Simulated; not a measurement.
All numbers below come from an electronic-structure code, DFT PBE, scalar-relativistic, plane waves, PAW. Plane waves to 420 eV, a 12×12×1 mesh through Γ for the 16-atom cell and 0.02 eV Gaussian smearing; no spin polarisation.

Formation energies are uncorrected and refer to the elements' standard structures at the same level. The references include black phosphorus.

Task: Find a candidate trigonal semiconductor made of P and Si, with a gap near 0.6 eV, a formation energy near −0.08 eV/atom and a density near 2.1 g/cm³, in a cell of 16 atoms.

Result: Si5P3, space group P-3m1 (No. 164). Around Si on its first site lie 3 P at 2.31 Å and 1 Si at 2.34 Å; around Si on its second site lie 3 P at 2.31 Å and 1 Si at 2.35 Å; Si on its third site is surrounded by 4 Si at 2.28–2.35 Å; P on its first site is surrounded by 3 Si at 2.31 Å; 4 more sites not described.

Space group P-3m1 (No. 164). a = 3.622 Å, b = 3.622 Å, c = 31.757 Å, α = 90.00°, β = 90.00°, γ = 120.00°
| atom | site | symmetry | x | y | z |
| --- | --- | --- | --- | --- | --- |
| Si | 2c | 3m. | 0.0000 | 0.0000 | 0.9631 |
| Si | 2d | 3m. | 0.6667 | 0.3333 | 0.2270 |
| Si | 2d | 3m. | 0.6667 | 0.3333 | 0.3010 |
| Si | 2d | 3m. | 0.3333 | 0.6667 | 0.4040 |
| Si | 2d | 3m. | 0.3333 | 0.6667 | 0.3295 |
| P | 2d | 3m. | 0.6667 | 0.3333 | 0.9325 |
| P | 2c | 3m. | 0.0000 | 0.0000 | 0.1961 |
| P | 2d | 3m. | 0.6667 | 0.3333 | 0.4350 |

The volume per atom is 22.5 Å³. The density is 2.1 g/cm³, the energy over the elements is −0.081 eV/atom and the gap on the 12×12×1 mesh of the 16-atom cell is 0.61 eV.

The structure comes from a proposed guess, relaxed at this level; another structure or a mixture of phases may lie lower. Other answers may fit too; this one was computed.

No dispersion correction is applied, so the spacing and binding between layers, chains or molecules are poorly described. Kohn–Sham gaps at this level usually fall short of measured ones. The reference form of P is held partly by dispersion forces, which this level lacks. A later test with randomly moved atoms came back to the same energy, though modes that don't fit the test's cell weren't probed.

Of two of the runs behind this (PBE cell relaxation; inputs of 16 atoms), the shorter took 79 s of wall time and the longer 6.4 min, on one thread of Intel Xeon at 2.5 GHz (Skylake/Cascade Lake). Launch command: `dft run input.yaml --threads 1 --pin off --max-ram 2560MiB --backend cpu --events-out ev --progress --plain --runs-dir out`. The hosts were shared, so the times are rough. The program was a development build.
